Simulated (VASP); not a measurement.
Wanted: the native input for a VASP 6.6.1 run.

* Task: work function
* Functional: PBE
* Potentials or basis: VASP PAW PBE potentials, release 64 (W_sv, C)
* Cutoff: 520 eV
* k mesh: 17 × 17 × 1
* Occupations: methfessel-paxton, width 0.1 eV
* Spin: no spin polarisation
* Further INCAR settings: ALGO = Normal; EDIFF = 1e-07

The structure of W2C lies in POSCAR:

```
W2C                                     
1.0
    2.9970000000      0.0000000000      0.0000000000
   -1.4985000000      2.5954781351      0.0000000000
    0.0000000000      0.0000000000     30.5200000000
  W               C             
     8     4
Direct
     0.3333333332999970    0.6666666667000030    0.2267679890827720
     0.6666666667000030    0.3333333332999970    0.3063882289334694
     0.3333333332999970    0.6666666667000030    0.3806179649358056
     0.6666666667000030    0.3333333332999970    0.4613600553708014
     0.3333333332999970    0.6666666667000030    0.5386399446291984
     0.6666666667000030    0.3333333332999970    0.6193820350641944
     0.3333333332999970    0.6666666667000030    0.6936117710665306
     0.6666666667000030    0.3333333332999970    0.7732320109172279
     0.0000000000000000    0.0000000000000000    0.2651289283152799
     0.0000000000000000    0.0000000000000000    0.4213100768427133
     0.0000000000000000    0.0000000000000000    0.5786899231572868
     1.0000000000000000    0.0000000000000000    0.7348710716847201
```

The cell was built by a generator and needn't be a form met in nature.

These files were run (other wordings do the same):

INCAR

```
PREC = Accurate
ENCUT = 520
EDIFF = 1E-7
ISMEAR = 1
SIGMA = 0.1
LREAL = F
LASPH = T
NELM = 100
ALGO = Normal
ISIF = 2
LWAVE = F
LCHARG = T
GGA = PE
LVHAR = T
LVACPOTAV = T
KPAR = 4
```

KPOINTS

```
regular mesh
0
Gamma
  17 17 1
```

Potentials or basis: VASP PAW PBE potentials, release 64 (W_sv, C).

The run is started by

```sh
$ cat potpaw_PBE.64/W_sv/POTCAR potpaw_PBE.64/C/POTCAR > POTCAR
$ mpirun -np 4 vasp_std > vasp.out
```

It gave:

- Largest force: 0.005 eV/Å
- Band gap on the k mesh: none (metal or under the smearing width)

It took 5.7 min on 4 MPI ranks on Intel(R) Xeon(R) Platinum 8488C (Sapphire Rapids), on a shared host, peak memory 0.63 GiB a rank.
